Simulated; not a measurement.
The cell is Ba₂SeS as one 4-atom ordering (R-3m) on the rocksalt lattice; cell and atoms were relaxed with r2SCAN. It is trigonal, R-3m (No. 166); conventional cell a = 4.620 Å, c = 22.648 Å, 34.88 Å³ an atom. Around S lie 6 Ba at 3.23 Å; around Se lie 6 Ba at 3.30 Å; around Ba lie 3 S at 3.23 Å and 3 Se at 3.30 Å.

The questions ask for values computed with a plane-wave code on this geometry. (Calculated; non-magnetic; the phase may be known or hypothetical.)

Question: Is there a gap with PBE, and of what kind?

Answer: PBE gives an indirect gap of 2.08 eV, from Γ to F; the least direct gap is 2.25 eV at F.

Question: What does r2SCAN give for the gap (6×6×6 mesh)?

Answer: r2SCAN gives an indirect gap of 2.43 eV, from Γ to F; the least direct gap is 2.61 eV at F. The gap differs by +0.35 eV from PBE's.

Question: How does the gap change from PBE to HSE06 (4×4×4)?

Answer: With HSE06 the valence top lies at Γ and the conduction bottom at F, 2.93 eV higher; the smallest vertical gap, at F, is 3.14 eV. The gap differs by +0.85 eV from PBE's.

Question: What does G0W0@PBE with 416 empty bands, a screening cutoff of 120 eV and a 4×4×4 mesh give?

Answer: 3.26 eV (the shift on the mesh added to PBE's least gap). The quasiparticle gap on this mesh is 3.26 eV (Γ to F), against 2.08 eV from PBE: +1.18 eV. Renormalisation factors Z lie between 0.75 and 0.81. No extrapolation in bands, cutoff or mesh was made for G0W0.

Question: Going by these computed values, what does each step up buy?

Answer: Taking G0W0@PBE (416 empty bands, 120 eV, 4×4×4), 3.26 eV, as the yardstick (a computed one, not at the basis limit), HSE06 comes nearest, -0.33 eV off, at about 20 times r2SCAN's cost; G0W0 itself took about 40 times r2SCAN's cost. The others: PBE0 +0.35, r2SCAN -0.83, PBE -1.18 eV. The yardstick's own error is a tenth of an eV or more. r2SCAN covers 42 % of the step from PBE to HSE06, while HSE06 needs about 20 times r2SCAN's cost (on a coarser mesh). Among these functionals the gap stays indirect.

Time and hardware: 8 timed runs behind this (inputs of 4 atoms) took 23 s to 17 min of wall time each (median 85 s), on 2 threads (processor not recorded). For example: PBE band structure, 23 s; r2SCAN single point, 39 s; PBE relaxation, 68 s; r2SCAN relaxation, 1.7 min; PBE0 single point, 8 min; HSE06 single point, 11 min. Launch command: `dft run input.yaml --threads 2 --pin off --max-ram 2211MiB --backend cpu --events-out ev --progress --plain --runs-dir out`. The times give a sense of scale, and aren't a controlled comparison. The program was a development build.
